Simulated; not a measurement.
## Course of a relaxation: C

A trial structure of C was built thus: 4-connected net of one element (Cc, No. 9). Its size is a rough estimate.

```yaml
crystal:
  lattice:
    - [1.67981, -2.03636, 0.00000]
    - [1.67981, 2.03636, 0.00000]
    - [-0.47594, 0.00000, 2.70010]
  atoms:
    - { symbol: C, position: [0.96049, 0.03951, 0.50000] }
    - { symbol: C, position: [0.03951, 0.96049, 0.00000] }
    - { symbol: C, position: [0.63518, 0.46338, 0.41569] }
    - { symbol: C, position: [0.46338, 0.63518, 0.91569] }
```

Theory: DFT PBE, scalar-relativistic, plane waves, PAW. Cutoff 420 eV, Gaussian smearing, Γ-centred meshes. Cell and atoms relax first on a coarse mesh and then on a converged one. In between, the cell is made exact in the group found at 0.06 Å. The steps can't lower the symmetry of their start. No spin polarisation in the relaxation; trial moments died out in a coarse test.

Steps on the 6×6×6 mesh (4 atoms, 39 steps). The free energy counts from the last step; some steps are skipped; the plane-wave basis is renewed at times, which shifts energy and pressure.

| step | ΔF (meV/atom) | V (Å³/atom) | P (GPa) | largest force component (eV/Å) |
| --- | --- | --- | --- | --- |
| 1 | 2815.5 | 4.62 | 143.54 | 5.339 |
| 4 | 1793.4 | 5.55 | 22.49 | 1.414 |
| 7 | 1162.7 | 5.92 | 5.15 | 1.446 |
| 10 | 672.4 | 6.09 | 17.00 | 0.933 |
| 13 | 635.8 | 6.44 | 0.12 | 0.188 |
| 16 | 329.8 | 6.44 | 23.44 | 0.064 |
| 19 | 158.0 | 7.10 | 10.55 | 0.095 |
| 21 | 105.6 | 7.55 | 4.57 | 0.014 |
| 24 | 90.1 | 8.01 | 0.12 | 0.085 |
| 27 | 31.8 | 8.25 | 2.41 | 0.029 |
| 30 | 19.0 | 8.90 | 0.41 | 0.003 |
| 33 | 5.6 | 9.30 | 0.38 | 0.004 |
| 36 | 1.5 | 9.72 | 0.23 | 0.001 |
| 39 | 0.0 | 10.14 | 0.09 | 0.007 |

The relaxed structure, after a last relaxation on the converged mesh:

```
CELL_PARAMETERS angstrom
0.00000 2.13599 4.29873
1.23322 0.00000 4.29873
1.23322 2.13599 0.00000
ATOMIC_POSITIONS crystal
C 0.33333 0.66667 0.33333
C 0.66667 0.33333 0.66667
```

The symmetry goes from Cc (No. 9) to Fmmm (No. 69), and the primitive cell from 4 to 2 atoms. The volume per atom grows by 145.2 %, from 4.6 to 11.3 Å³. The shortest distance goes from 1.41 Å (C–C) to 1.42 Å (C–C). The energy falls by about 2.8 eV/atom (the start's value is from the coarse mesh). The end is written in a standard setting, so origin, axes and order of atoms can differ from the start's. C has 3 C at 1.42 Å.

- Volume per atom: 11.3 Å³
- Density: 1.8 g/cm³
- Energy over the standard state: 0.000 eV/atom
- Gap on the 26×26×14 mesh of the 2-atom cell: 0.50 eV

Energies count from the standard state of C at the same level.

The last run used Gaussian smearing of 0.10 eV. The end has C2/m (No. 12) at a tolerance of 0.01 Å; the cell shown is made exact in the group found at 0.02 Å. No dispersion correction is applied, so the spacing and binding between layers, chains or molecules are poorly described. Kohn–Sham gaps at this level usually fall short of measured ones. The reference form of C is held partly by dispersion forces, which this level lacks. A structure relaxed within its symmetry needn't be a true minimum. In all, the 4 runs took 7 min on 1 thread of Arm Neoverse V2 (shared host).
